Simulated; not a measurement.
# Polymorphs of Ga3W

Level of theory: DFT PBE, scalar-relativistic, plane waves, PAW. All cells share a 420 eV cutoff and Γ-centred k meshes spaced at most about 0.3 Å⁻¹ (about 0.25 or finer for metals, 2π included). No spin polarisation.

Formation energies are uncorrected and refer to the elements' standard structures at the same level.

Temperature and zero-point effects are left out. Larger cells and other orderings weren't all tried, so the list isn't exhaustive. Spin–orbit coupling, which can matter for W, is left out.

Invented guesses were relaxed alike, and ends that match in structure were merged. ΔE counts from the first row. Coordination counts all near atoms (those within 1.25 times the shortest distance at each site; a plus sign parts nearer from farther groups; a slash parts the counts of unlike sites). The ends were matched against large subsets of the Crystallography Open Database and the Materials Project, so a missing match doesn't prove that a structure is unreported.

```csv
#,reached from,type and space group,atoms,Å³/atom,coordination,ΔE (meV/atom),gap on mesh (eV),in databases
1,"a relaxed cell, shaken at random and relaxed again",P2_1/m (No. 11),8,16.8,"Ga 10/11/12, W 9",0,0.00,no match
2,Pr3Ho type (P6_3/mmc),"Ni3Sn (D0_19), P6_3/mmc (No. 194)",8,15.8,"Ga 12, W 12",119,0.00,no match
3,Tb3Y type (Pm-3m),"Cu3Au (L1_2), Pm-3m (No. 221)",4,15.8,"Ga 12, W 12",207,0.00,no match
4,Sb3Au type (P4/mmm),P4/mmm (No. 123),4,19.0,"Ga 6, W 6",344,0.00,no match
5,V3Mo type (Fm-3m),"BiF3 (D0_3), Fm-3m (No. 225)",4,16.4,"Ga 8+6, W 8+6",425,0.00,no match
6,Sb3Au type (Im-3m),Im-3m (No. 229),4,19.2,"Ga 6, W 6",643,0.00,no match
```

The lowest: Space group P2_1/m (No. 11), monoclinic, a = 2.948 Å, b = 9.001 Å, c = 5.171 Å, β = 101.8°. Ga on a site of symmetry -1 is surrounded by 2 W at 2.65 Å, 4 Ga at 2.70–2.73 Å, 2 Ga at 2.95 Å and 2 Ga at 3.23 Å; Ga on a site of symmetry m is surrounded by 2 W at 2.66–2.71 Å, 8 Ga at 2.73–2.95 Å and 1 W at 2.91 Å; Ga on a second site of symmetry -1 is surrounded by 2 W at 2.61 Å, 8 Ga at 2.70–2.95 Å and 2 Ga at 3.23 Å; around W lie 6 Ga at 2.61–2.71 Å, 1 Ga at 2.91 Å and 2 W at 2.95 Å. Its energy over the elements is +0.17 eV/atom. A positive value: parting into the elements would lower its energy. An observed structure of this formula, if there is one, may be missing.

```cif
data_structure
_symmetry_space_group_name_H-M 'P2_1/m'
_symmetry_Int_Tables_number 11
_cell_length_a 2.9476
_cell_length_b 9.0012
_cell_length_c 5.1714
_cell_angle_alpha 90.000
_cell_angle_beta 101.790
_cell_angle_gamma 90.000
_cell_volume 134.31
loop_
_atom_site_label
_atom_site_type_symbol
_atom_site_symmetry_multiplicity
_atom_site_Wyckoff_symbol
_atom_site_fract_x
_atom_site_fract_y
_atom_site_fract_z
_atom_site_occupancy
Ga1 Ga 2 b 0.50000 0.50000 0.00000 1
Ga2 Ga 2 e 0.44617 0.75000 0.29110 1
Ga3 Ga 2 c 0.00000 0.50000 0.50000 1
W1 W 2 e 0.19112 0.75000 0.75630 1
```

The second: Space group P6_3/mmc (No. 194), hexagonal, a = 5.485 Å, c = 4.851 Å. Ga has 8 Ga at 2.71–2.91 Å and 4 W at 2.74–2.89 Å; W has 12 Ga at 2.74–2.89 Å. Counting all near atoms, the first has Ga 10/11/12, W 9 and the second has Ga 12, W 12. Shaken at random and relaxed again, row 3 falls into row 1, 207 meV/atom lower, so it is a saddle point or a shallow minimum. Cells without such a test can be saddle points. Some structure types and database cells were kept out of the candidates from the start, so a known form may be missing.
